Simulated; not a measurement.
Trial structures of Be3CdSe4

Be3CdSe4 was placed in 6 structures, borrowed from other compounds or built from prototypes, and relaxed with PBEsol and then r2SCAN+rVV10, symmetry kept. Energies are static, from a final single point; gaps are the least over its mesh and special points. Computed values alone, no measurements; non-magnetic cells, some hypothetical.

| start | ends in | volume (Å³/atom) | energy, r2SCAN+rVV10 (meV/atom) | gap, r2SCAN+rVV10 (eV) | shaken (PBEsol) |
| --- | --- | --- | --- | --- | --- |
| Mn3CdTe4 type (No. 160) | R3m | 19.57 | 37 | 1.99 | returns (8 atoms) |
| Na3PSe4 type (No. 217) | I-43m | 18.03 | 1166 | metal | falls 857 meV |
| Sr3PbS4 type (No. 47) | Pmmm | 17.04 | 497 | 0.04 | falls 402 meV |
| Li3SbS4 type (No. 121) | I-42m | 19.50 | 0 | 3.11 | returns (8 atoms) |
| Li3VS4 type (No. 215) | P-43m | 19.50 | 316 | 3.03 | returns (8 atoms) |
| Mg3NiO4 type (No. 221) | Pm-3m | 17.44 | 589 | metal | falls 481 meV |

Energies count from the lowest cell; the last column tells what a randomly displaced small cell does when relaxed without symmetry, which tests only the distortions that fit it.

Of the symmetric cells the lowest is the one started from Li3SbS4 type (No. 121), which ends in I-42m (No. 121), 37 meV an atom below the next (Mn3CdTe4 type (No. 160)). Other structures, not tried here, could lie lower.

The cells shaken are PBEsol's, whose volumes can differ from those tabled by ten per cent. The falls are PBEsol's, in meV an atom on the shaken cell's own mesh; a cell that falls isn't a minimum, and its place in the table may change once it distorts.

The cells in order of energy (the first three):
- Li3SbS4 type (No. 121): I-42m, 19.50 Å³ an atom. Be has 4 Se at 2.23 Å; Be has 4 Se at 2.27 Å; Cd has 4 Se at 2.58 Å; Se has 3 Be at 2.23–2.27 Å and 1 Cd at 2.58 Å.
- Mn3CdTe4 type (No. 160): R3m, 19.57 Å³ an atom. Around Be lie 4 Se at 2.22–2.29 Å; around Be lie 4 Se at 2.20–2.29 Å; around Cd lie 4 Se at 2.56–2.60 Å; around Se lie 3 Be at 2.29 Å and 1 Cd at 2.60 Å; around Se lie 4 Be at 2.22–2.29 Å; around Se lie 1 Be at 2.20 Å and 3 Cd at 2.56 Å.
- Li3VS4 type (No. 215): P-43m, 19.50 Å³ an atom. Be has 4 Se at 2.40 Å; Cd has 4 Se at 2.52 Å; Se has 3 Be at 2.40 Å and 1 Cd at 2.52 Å.

The lowest symmetric cell:
```xyz
8
Lattice="-2.7082 2.7082 5.3180 2.7082 -2.7082 5.3180 2.7082 2.7082 -5.3180" Properties=species:S:1:pos:R:3 pbc="T T T"
Be    0.0000    0.0000    5.3180
Be    0.0000    2.7082    2.6590
Be    2.7082    0.0000    2.6590
Cd    0.0000    0.0000    0.0000
Se   -1.2005    1.2005    3.8652
Se    1.2005   -1.2005    3.8652
Se    1.5078    1.5078    1.4529
Se    1.2005    1.2005    6.7709
```

Spin-orbit coupling is left out.

Wall times with 8 atoms in the input: r2SCAN+rVV10 single point (6 runs), 10 to 47 s each; PBEsol relaxation (12 runs), 9.8 s to 7.2 min each; r2SCAN+rVV10 relaxation (6 runs), 20 s to 1.8 min each. They ran on 4 threads of Arm Neoverse V1 or Arm Neoverse V2. Launch command: `dft run input.yaml --threads 4 --pin off --max-ram 4608MiB --backend cpu --events-out ev --progress --plain --runs-dir out`. Each time covers all that its run computed. The hosts were shared, so the times are rough. The program was a development build.
